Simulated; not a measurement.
(110) slab cut from the bulk of YHg, 15 Å of vacuum:

```
CELL_PARAMETERS angstrom
3.72741 0.00000 0.00000
0.00000 5.27136 0.00000
0.00000 0.00000 22.90704
ATOMIC_POSITIONS crystal
Y 0.00000 0.50000 0.32741
Hg 0.50000 0.00000 0.32741
Y 0.00000 0.00000 0.44247
Hg 0.50000 0.50000 0.44247
Y 0.00000 0.50000 0.55753
Hg 0.50000 0.00000 0.55753
Y 0.00000 0.00000 0.67259
Hg 0.50000 0.50000 0.67259
```

Computed with an electronic-structure code, DFT PBE, scalar-relativistic, plane waves, PAW. Settings: cutoff 420 eV, Γ-centred mesh 9×7×1 on the computed 8-atom cell, Gaussian smearing of 0.10 eV; no spin polarisation. The cell repeats along c with a dipole correction in the vacuum.

This base run converges in 9 iterations with a largest force of 0.081 eV/Å and a work function of 3.60 eV on the top face.

Settings are then changed, some of them on purpose to poor values; changes count from the base run, and γ keeps the base's bulk energy.

Task: What happens with k mesh 9×7×3?

Result: It converges in 9 iterations; ΔE at zero smearing (meV/atom) 0.0, Δγ (J/m²) 0.000, Δφ top (eV) 0.00, largest force (eV/Å) 0.081.

Task: What happens with the slab 1 repeat of the bulk cell thicker?

Result: It converges in 8 iterations; ΔE at zero smearing (meV/atom) -61.6, Δγ (J/m²) -0.023, Δφ top (eV) +0.04, largest force (eV/Å) 0.145.

Task: What happens with at most 2 SCF iterations?

Result: It doesn't converge (2 iterations).

Task: What happens with cutoff 700 eV?

Result: It converges in 9 iterations; ΔE at zero smearing (meV/atom) -1.2, Δφ top (eV) 0.00, largest force (eV/Å) 0.081.

Task: What happens with vacuum of 22 Å?

Result: It converges in 9 iterations; ΔE at zero smearing (meV/atom) 0.0, Δγ (J/m²) 0.000, Δφ top (eV) 0.00, largest force (eV/Å) 0.081.

Settings at which electrons spill into the vacuum are left out.

Spin-orbit coupling is left out, which matters for the bands of heavy elements. The CsCl structure is a prototype's; whether YHg takes it wasn't checked.

Time and hardware: 10 timed runs behind this (inputs of 2 to 10 atoms; 1 unconverged or failed) lasted 4.5 to 81 s of wall time each (median 40 s), on 2 threads of Arm Neoverse V1. Among them: PBE cell relaxation (2 atoms), 12 s; PBE single point (8 runs, 6 to 10 atoms), 4.5 to 81 s each. Launch command: `dft run input.yaml --threads 2 --pin off --max-ram 5632MiB --backend cpu --events-out ev --progress --plain --runs-dir out`. This isn't a like-for-like benchmark. The hosts were shared, and the program was a development build.
